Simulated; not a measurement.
## MgZn₂: relaxation

The input file (plane waves):

```yaml
crystal:
  lattice:
    - [2.53167485, 4.39463385, 0.00873771]
    - [-2.58736052, 4.42678368, 0.0227286]
    - [-0.02303689, 0.02991368, 8.3528618]
  atoms:
    - { symbol: Mg, position: [0.338003, 0.359616, 0.07778] }
    - { symbol: Mg, position: [0.64967, 0.671175, 0.562173] }
    - { symbol: Mg, position: [0.303459, 0.33832, 0.459471] }
    - { symbol: Mg, position: [0.678806, 0.658031, 0.95977] }
    - { symbol: Zn, position: [0.950069, 0.975102, 0.039247] }
    - { symbol: Zn, position: [0.988303, 0.016686, 0.504986] }
    - { symbol: Zn, position: [0.272018, 0.867747, 0.256859] }
    - { symbol: Zn, position: [0.179123, 0.158019, 0.747255] }
    - { symbol: Zn, position: [0.842069, 0.314412, 0.268412] }
    - { symbol: Zn, position: [0.663685, 0.166243, 0.772058] }
    - { symbol: Zn, position: [0.833377, 0.862766, 0.271265] }
    - { symbol: Zn, position: [0.172227, 0.670866, 0.734725] }
kpoints:
  mp_grid: { grid: [4, 4, 2], shift: [0.5, 0.5, 0.0] }
magnetization:
  spin_polarized: false
scf:
  occupations: { method: fermi_dirac, width: 0.011 }
  lower_state_search: "off"
hamiltonian:
  pseudopotentials: { kind: paw }
  xc: pbesol
basis:
  ecutwfc: 420
  fft_grid_basis: typed
relax:
  max_steps: 40
  f_tol: 0.03
output:
  forces: true
  stress: true
  eigenvalues: true
  populations: true
  elf: true
  write_potential: true
  volumetric_format: npy
  dos:
    e_range: [-12, 8]
    de: 0.05
    projected: { site_lists: { Mg: [Mg], Zn: [Zn] } }
  bader: false
checkpoint:
  read: saved_state
```

The command:

```bash
dft run input.yaml --threads 2 --pin off --max-ram 3584MiB --backend cpu --events-out ev --progress --plain --runs-dir out
```

Origin of the cell: a known structure type with other elements, at an estimated volume, so it need not be a known compound.

The saved state is a converged single point of the same cell.

Steps:

```
step  ΔF (meV/atom)  max force component (eV/Å)  SCF iterations  step was
   1            0.0                       4.484               6  accepted
   2         -109.7                       2.527               7  accepted
   3         -162.5                       0.416               7  accepted
   4         -165.3                       0.066               6  accepted
   5         -165.1                       0.069               8  rejected
   6         -165.5                       0.006               6  accepted
```

Step 1, with forces in eV/Å:

```xyz
12
Lattice="2.532 4.395 0.009 -2.587 4.427 0.023 -0.023 0.030 8.353" Properties=species:S:1:pos:R:3:forces:R:3 pbc="T T T" step=1
Mg   -0.077    3.080    0.661    0.065   -0.646    0.044
Mg   -0.105    5.843    4.717    0.059    0.184    0.205
Mg   -0.118    2.845    3.848    0.205    0.332   -0.501
Mg   -0.006    5.925    8.038   -0.215   -0.217   -0.352
Zn   -0.119    8.493    0.358   -0.185    1.245   -3.703
Zn    2.447    4.432    4.227   -0.073   -0.274    1.367
Zn   -1.562    5.044    2.168    3.763    2.495    0.218
Zn    0.027    1.509    6.247   -0.254    0.126    0.653
Zn    1.312    5.100    2.257   -3.164    1.694   -0.243
Zn    1.232    3.676    6.458   -0.068   -0.002   -0.004
Zn   -0.129    7.490    2.293   -0.338   -4.484    1.407
Zn   -1.317    3.749    6.154    0.203   -0.453    0.909
```

Step 2, with forces in eV/Å:

```xyz
12
Lattice="2.532 4.395 0.009 -2.587 4.427 0.023 -0.023 0.030 8.353" Properties=species:S:1:pos:R:3:forces:R:3 pbc="T T T" step=2
Mg   -0.043    2.888    0.653   -0.078   -0.005   -0.029
Mg   -0.094    5.897    4.828    0.049    0.039   -0.098
Mg   -0.066    2.930    3.801   -0.002    0.064   -0.153
Mg   -0.112    5.894    7.925    0.050   -0.180    0.103
Zn   -0.089    8.591    0.249   -0.057    0.768   -1.806
Zn    2.463    4.421    4.258   -0.024   -0.107    0.685
Zn   -1.476    5.112    2.157    2.129    1.276    0.228
Zn   -0.025    1.489    6.336   -0.196    0.092    0.280
Zn    1.282    5.149    2.233   -1.806    0.881   -0.094
Zn    1.192    3.656    6.458   -0.051   -0.006   -0.146
Zn   -0.102    7.451    2.255   -0.128   -2.527    0.603
Zn   -1.343    3.707    6.272    0.114   -0.296    0.429
```

Step 3, with forces in eV/Å:

```xyz
12
Lattice="2.532 4.395 0.009 -2.587 4.427 0.023 -0.023 0.030 8.353" Properties=species:S:1:pos:R:3:forces:R:3 pbc="T T T" step=3
Mg   -0.059    2.905    0.639    0.022   -0.006    0.032
Mg   -0.087    5.888    4.818   -0.032   -0.025    0.052
Mg   -0.075    2.940    3.767    0.030   -0.006   -0.014
Mg   -0.110    5.858    7.970    0.034    0.082   -0.070
Zn   -0.063    8.753    0.142   -0.112    0.140   -0.119
Zn    2.471    4.378    4.289    0.014    0.037    0.080
Zn   -1.361    5.190    2.184    0.337    0.164    0.142
Zn   -0.071    1.459    6.402   -0.050    0.126   -0.101
Zn    1.213    5.193    2.224   -0.243    0.029   -0.049
Zn    1.165    3.622    6.421    0.002   -0.031   -0.127
Zn   -0.075    7.364    2.199   -0.047   -0.416    0.162
Zn   -1.361    3.636    6.371    0.045   -0.096    0.012
```

Step 4, with forces in eV/Å:

```xyz
12
Lattice="2.532 4.395 0.009 -2.587 4.427 0.023 -0.023 0.030 8.353" Properties=species:S:1:pos:R:3:forces:R:3 pbc="T T T" step=4
Mg   -0.054    2.911    0.649    0.003   -0.018    0.006
Mg   -0.092    5.874    4.834   -0.015    0.036    0.013
Mg   -0.065    2.929    3.763    0.010   -0.041   -0.010
Mg   -0.105    5.888    7.952   -0.005    0.024   -0.010
Zn   -0.096    8.797    0.139   -0.001   -0.002    0.000
Zn    2.481    4.384    4.292   -0.003    0.005    0.000
Zn   -1.321    5.155    2.217   -0.019    0.066    0.006
Zn   -0.089    1.493    6.370    0.014    0.033    0.006
Zn    1.198    5.145    2.205    0.025    0.048   -0.002
Zn    1.161    3.647    6.381    0.019   -0.062   -0.001
Zn   -0.071    7.310    2.228   -0.013   -0.045   -0.007
Zn   -1.359    3.656    6.395   -0.017   -0.045    0.000
```

Step 6, with forces in eV/Å:

```xyz
12
Lattice="2.532 4.395 0.009 -2.587 4.427 0.023 -0.023 0.030 8.353" Properties=species:S:1:pos:R:3:forces:R:3 pbc="T T T" step=6
Mg   -0.054    2.912    0.650    0.001   -0.001   -0.005
Mg   -0.095    5.878    4.839    0.000   -0.005   -0.006
Mg   -0.064    2.923    3.760    0.000    0.005    0.006
Mg   -0.105    5.889    7.949    0.000    0.001    0.006
Zn   -0.095    8.796    0.139   -0.002   -0.001    0.000
Zn    2.480    4.385    4.292    0.000    0.000    0.001
Zn   -1.326    5.171    2.219   -0.005   -0.001    0.001
Zn   -0.084    1.486    6.372   -0.004    0.000   -0.001
Zn    1.199    5.159    2.204    0.004    0.002   -0.001
Zn    1.167    3.630    6.380    0.005    0.001   -0.001
Zn   -0.075    7.315    2.227    0.005    0.000    0.000
Zn   -1.359    3.642    6.395   -0.002   -0.002    0.000
```

```
Free energy lowered by                                                                 : 165.5 meV/atom
Final pressure                                                                         : 0.67 GPa
Relaxation steps listed                                                                : 6
Formation energy (elements under the same functional, gases as molecules, uncorrected) : -0.138 eV/atom
Gap on the mesh                                                                        : none (metal)
```

Caveats: the SCF threshold is looser than advised for a stress; the k mesh is coarse if the cell is a metal.

The run took 150 s of wall time on 2 CPU thread(s) of a shared host, from a saved density.
